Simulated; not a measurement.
## PbFCl-type LaOF

Level of theory: DFT, PBE, scalar-relativistic, no spin polarisation; plane waves to 420 eV with PAW datasets, Γ-centred 8×8×4 mesh, 0.05 eV Gaussian smearing. The datasets are the program's generated set soft_2.

```xyz
6
Lattice="4.0397 0.0000 0.0000 0.0000 4.0397 0.0000 0.0000 0.0000 6.0215" Properties=species:S:1:pos:R:3 pbc="T T T"
La    2.0198    0.0000    1.2351
La    0.0000    2.0198    4.7865
O     0.0000    0.0000    0.0000
O     2.0198    2.0198    0.0000
F     2.0198    0.0000    3.6622
F     0.0000    2.0198    2.3593
```

The Crystallography Open Database holds a cell of this formula and space group, from which this one stands far in volume, proportions or bonds. The database's entry of this formula in the relaxed cell's space group, P4/nmm, has axes of 4.085 × 4.085 × 5.830 Å and 16.21 Å³/atom (2015), the relaxed one 4.040 × 4.040 × 6.022 Å and 16.38.

The geometry was relaxed with PBE and stays fixed; the gap of the first row includes a band path, the others are on their meshes. A negative pressure means that the level wants a smaller cell.

```csv
level,k-mesh,gap (eV),P (GPa),f electrons (Löwdin),rough cost (core-min)
PBE,8×8×4,4.40,0.0,0.29,–
HSE06,4×4×4,6.21,-2.2,0.22,3
```

(1) One more run on this cell gave a gap of 4.87 eV, a pressure of -1.8 GPa. Which level was it?
A. PBE with spin–orbit coupling (8×8×4)
B. PBEsol (8×8×4)
C. LDA (8×8×4)
D. r²SCAN (8×8×4, 500 eV)

(2) One more run on this cell gave a gap of 4.42 eV, a pressure of 0.0 GPa. Which level was it?
A. PBEsol (8×8×4)
B. LDA (8×8×4)
C. r²SCAN (8×8×4, 500 eV)
D. PBE with spin–orbit coupling (8×8×4)

Answers:

(1) D.

(2) D.

The levels offered and not asked for:
| level | k-mesh | gap (eV) | P (GPa) | f electrons (Löwdin) | rough cost (core-min) |
| --- | --- | --- | --- | --- | --- |
| PBEsol | 8×8×4 | 4.36 | -4.3 | 0.29 | 0.4 |
| LDA | 8×8×4 | 4.28 | -7.7 | 0.29 | 0.4 |

**Reading the ladder.**

To first order a pressure P at this geometry moves the equilibrium volume by ΔV/V ≈ P/B0, with B0 = 71 GPa from PBE's equation of state: r²SCAN −1.81/70.8 = −2.6 %, about 16.0 Å³/atom; PBEsol −4.30/70.8 = −6.1 %, about 15.4 Å³/atom; LDA −7.65/70.8 = −10.8 %, about 14.6 Å³/atom; HSE06 −2.16/70.8 = −3.0 %, about 15.9 Å³/atom (from 16.38). These are estimates, not relaxations, and those over 6 % overshoot where the cell shrinks, since it stiffens.

The pressures rise from LDA over PBEsol to PBE. The gradient terms favour an uneven density and so weaken the binding; PBEsol's are smaller than PBE's, and LDA has none.

Spin–orbit coupling leaves the gap on the mesh nearly as it is, so the states at the edges carry little orbital momentum on heavy atoms, or both edges shift alike.

HSE06 widens the gap from 4.41 to 6.21 eV (meshes differ): its quarter of short-range exact exchange removes part of the self-interaction that holds occupied states too high in PBE.

Semilocal functionals underestimate band gaps, commonly by a third or more.

The hybrid's mesh is coarser. The hybrid's pressure is less tightly converged. Pressures are a third of the stress tensor's trace; costs are rough, on shared cores (Arm Neoverse N1).
